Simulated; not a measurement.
Single sheet of SiF (a trial structure of the chair type):

```yaml
crystal:
  lattice:
    - [3.93929, 0.00000, 0.00000]
    - [-1.96965, 3.41153, 0.00000]
    - [0.00000, 0.00000, 32.00000]
  periodic: [true, true, false]
  atoms:
    - { symbol: Si, position: [0.33333, 0.66667, 0.51106] }
    - { symbol: Si, position: [0.66667, 0.33333, 0.48894] }
    - { symbol: F, position: [0.33333, 0.66667, 0.56189] }
    - { symbol: F, position: [0.66667, 0.33333, 0.43811] }
```

Method: DFT PBE+D3(BJ), scalar-relativistic, plane waves, PAW. Settings: cutoff 420 eV, Γ-centred mesh 12×12×1 on the computed 8-atom cell, Gaussian smearing of 0.02 eV; no spin polarisation. The sheet is isolated along c (Coulomb cut-off).

Two copies are stacked at this cell; shifts count in fractions of a and b, turns are about the origin, and heights relax. Binding counts from two free sheets, negative where bound; one atom of each layer keeps its place in the plane.

(1) What binding, spacing and gap does each stacking have?

Gaps are read on the k points sampled, so a band crossing between them can be missed.

Results:

(1)
| stacking | binding (meV/Å²) | centre to centre (Å) | between outer atoms (Å) | gap (mesh and path) |
| --- | --- | --- | --- | --- |
| Upper layer shifted by (0, 0) | -7.7 | 5.80 | 1.85 | 0.56 eV |
| Upper layer shifted by (0.333, 0.667) | -7.4 | 5.84 | 1.88 | 0.55 eV |
| Upper layer shifted by (0.667, 0.333) | -3.5 | 6.90 | 2.94 | 0.60 eV |
| Upper layer shifted by (0.5, 0) | -4.4 | 6.58 | 2.62 | 0.59 eV |
| Upper layer turned by 180 degrees and shifted by (0, 0) | -3.5 | 6.90 | 2.94 | 0.60 eV |
| Upper layer turned by 180 degrees and shifted by (0.333, 0.667) | -7.5 | 5.82 | 1.87 | 0.55 eV |
| Upper layer turned by 180 degrees and shifted by (0.667, 0.333) | -7.5 | 5.82 | 1.87 | 0.55 eV |

1 further run of this set didn't finish or converge.

Wall times, where recorded: PBE+D3(BJ) cell relaxation (4 atoms), 40 s; PBE+D3(BJ) relaxation (7 runs, 8 atoms), 3.6 to 9.2 min each. They ran on one thread of Intel Xeon Platinum 8375C (Ice Lake). Launch command: `dft run input.yaml --threads 1 --pin off --max-ram 2560MiB --backend cpu --events-out ev --progress --plain --runs-dir out`. This isn't a like-for-like benchmark. The hosts were shared with other jobs. The program was a development build.
